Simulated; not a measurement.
# ScH3 in the BiF3-type structure

Level of theory: DFT, PBE, scalar-relativistic, no spin polarisation; plane waves to 420 eV with PAW datasets, 12×12×12 k-mesh, Gaussian smearing of 0.05 eV. The datasets are the program's generated set soft_2.

```
Sc H
1.0
     0.00000    2.37978    2.37978
     2.37978    0.00000    2.37978
     2.37978    2.37978    0.00000
Sc H
1 3
Direct
  0.00000 0.00000 0.00000
  0.50000 0.50000 0.50000
  0.25000 0.25000 0.25000
  0.75000 0.75000 0.75000
```

This is a trial structure made by placing the elements on a prototype's sites, so it needn't be the stable form.

The geometry was relaxed with PBE and stays fixed; the gap of the first row includes a band path, the others are on their meshes. A negative pressure means that the level wants a smaller cell.

```tsv
level	k-mesh	gap (eV)	P (GPa)	rough cost (core-min)
PBE	12×12×12	metal	0.0	–
```

Task: Give the gap and the pressure for LDA (12×12×12).

Result: Gap zero (metallic), pressure -7.0 GPa; cost roughly 1.4 core-seconds.

Task: And under PBEsol (12×12×12): gap, pressure?

Result: Gap zero (metallic), pressure -3.9 GPa; cost roughly 1.4 core-seconds.

Task: Give the gap and the pressure for r²SCAN (12×12×12, 500 eV).

Result: Gap zero (metallic), pressure -0.9 GPa; cost roughly 4 core-seconds.

Task: What do the gap and the pressure become under PBE with spin–orbit coupling (12×12×12)?

Result: Gap zero (metallic), pressure 0.0 GPa; cost about 9 core-seconds.

**Why the levels differ.**

To first order a pressure P at this geometry moves the equilibrium volume by ΔV/V ≈ P/B0, with B0 = 111 GPa from PBE's equation of state: r²SCAN −0.88/110.6 = −0.8 %, about 6.7 Å³/atom; PBEsol −3.88/110.6 = −3.5 %, about 6.5 Å³/atom; LDA −7.00/110.6 = −6.3 %, about 6.3 Å³/atom (from 6.74). These are estimates, not relaxations, and those over 6 % overshoot where the cell shrinks, since it stiffens.

The pressures rise from LDA over PBEsol to PBE. The gradient terms favour an uneven density and so weaken the binding; PBEsol's are smaller than PBE's, and LDA has none.

Pressures are a third of the stress tensor's trace; costs are rough, on shared cores (Arm Neoverse V2).
